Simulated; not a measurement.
The calculation used DFT PBE, scalar-relativistic, plane waves, PAW. All cells share a 420 eV cutoff and Γ-centred k meshes spaced at most about 0.3 Å⁻¹ (2π included). No spin polarisation.

Each guess is relaxed in cell and atoms at zero pressure, on a coarse mesh first where it starts far from rest and then on a converged one. The steps can't lower the symmetry of the start, but it can rise. Energies are static (0 K, no zero-point motion).

Two unrelaxed guesses for Sn3GeO4:

A.

```xyz
8
Lattice="3.7991 0.0000 0.0000 0.0000 3.7991 0.0000 0.0000 0.0000 9.6828" Properties=species:S:1:pos:R:3 pbc="T T T"
Sn    1.8995    1.8995    1.1469
Sn    1.8995    1.8995    5.9883
Sn    0.0000    0.0000    8.5359
Ge    0.0000    0.0000    3.6945
O     0.0000    1.8995    0.0000
O     0.0000    1.8995    4.8414
O     1.8995    0.0000    0.0000
O     1.8995    0.0000    4.8414
```

B.

```xyz
8
Lattice="5.3727 0.0000 0.0000 0.0000 5.3727 0.0000 0.0000 0.0000 4.8414" Properties=species:S:1:pos:R:3 pbc="T T T"
Sn    0.0000    2.6863    1.1469
Sn    2.6863    0.0000    1.1469
Sn    2.6863    2.6863    3.6945
Ge    0.0000    0.0000    3.6945
O     4.0295    1.3432    0.0000
O     1.3432    4.0295    0.0000
O     4.0295    4.0295    0.0000
O     1.3432    1.3432    0.0000
```

Problem. Which guess leads to the lower structure, and by how much?

Solution. B ends lower, by 6 meV/atom. A: P4mm at 17.5 Å³/atom → P4mm at 18.0 Å³/atom; B: P4mm at 17.5 Å³/atom → P4mm at 18.0 Å³/atom. Counting O atoms around Ge and Sn (those within 1.25 times the shortest such distance or 1.15 times the sum of covalent radii), the end of A and the end of B both have Sn 4, Ge 4. End of A. Conventional cell: a = 3.811 Å, c = 9.898 Å. Sn on its first site has 4 O at 2.24 Å; around Ge lie 4 O at 2.14 Å; around O on its first site lie 4 Sn at 2.24 Å and 4 O at 2.69 Å; 3 more sites not described. End of B. Conventional cell: a = 5.382 Å, c = 4.967 Å. Sn on a site of symmetry 2mm is surrounded by 4 O at 2.24 Å; Ge is surrounded by 4 O at 2.11 Å; O is surrounded by 1 Ge at 2.11 Å, 3 Sn at 2.24–2.27 Å and 4 O at 2.64–2.74 Å; 1 more site not described.

Cells without such a test can be saddle points. Shaken at random and relaxed again, the end of B falls into a cell with space group Cm (No. 8), 8 meV/atom lower and the lowest form computed, so it is a saddle point or a shallow minimum. Weakly bound directions are ill-defined at this level, which has no dispersion term (P4mm at 18.0 Å³/atom), and this can change margins and order among such cells. Some structure types and database cells were kept out of the candidates from the start, so a known form may be missing.
